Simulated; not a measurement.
Write the native input for the program that does the following.

| Quantity | Value |
| --- | --- |
| Task | single point |
| Functional | HF |
| Potentials or basis | built-in PAW |
| Cutoff | 420 eV (not typed: the program's choice for these potentials) |
| k mesh | 5 × 5 × 5 |
| Occupations | fermi-dirac, width 0.05 eV |
| Spin | collinear spin, ferromagnetic start |
| Starting moments | [2.0, 0.0] μB |

The system is CoP.

```
CELL_PARAMETERS angstrom
2.73911 0.00000 0.00000
0.00000 2.73911 0.00000
0.00000 0.00000 2.96042
ATOMIC_POSITIONS crystal
Co 0.00000 0.00000 0.00000
P 0.50000 0.50000 0.50000
```

The cell was built by a generator and needn't be a form met in nature.

The input as run:

input.yaml

```yaml
crystal:
  lattice:
    - [2.73911, 0.0, 0.0]
    - [0.0, 2.73911, 0.0]
    - [0.0, 0.0, 2.96042]
  atoms:
    - { symbol: Co, position: [0.0, 0.0, 0.0], spin: 2.0 }
    - { symbol: P, position: [0.5, 0.5, 0.5] }
hamiltonian:
  xc: hf
  pseudopotentials: { kind: paw }
magnetization:
  spin_polarized: true
kpoints:
  mp_grid: { grid: [5, 5, 5] }
scf:
  occupations: { method: fermi_dirac, width: 0.05 }
output:
  forces: true
  stress: true
  eigenvalues: true
```

Potentials or basis: built-in PAW.

Launch:

```console
$ dft run input.yaml --threads 2 --pin off --max-ram 5632MiB --backend cpu --events-out ev --progress --plain --runs-dir out
```

Results of the run:

* Pressure: 84.3 GPa
* Net moment: 1.54 μB per cell
* Absolute moment: 3.56 μB per cell
* Site moments: Co +2.52; P -0.59 μB

Caveat: the k mesh is coarse (spacing up to 0.46 Å⁻¹), so the values aren't converged, least of all with exact exchange; the magnetic or orbital state may not be the lowest; the cell as given lies far from equilibrium; so large a pressure means that the cell lies far from this level's equilibrium, or that cutoff or potentials fall short; the pressure holds a Pulay correction of +2.3 GPa for the finite cutoff; a cell with one magnetic atom can't hold antiferromagnetic order, which such compounds often take; the PAW data sets come from PBE, with cores solved anew for the run's functional, which leaves a small shift of forces and pressure; the thresholds are loose for stress.

Run time: 4.8 min on 2 threads of AMD EPYC 7571, on a shared host, peak memory 0.75 GiB.
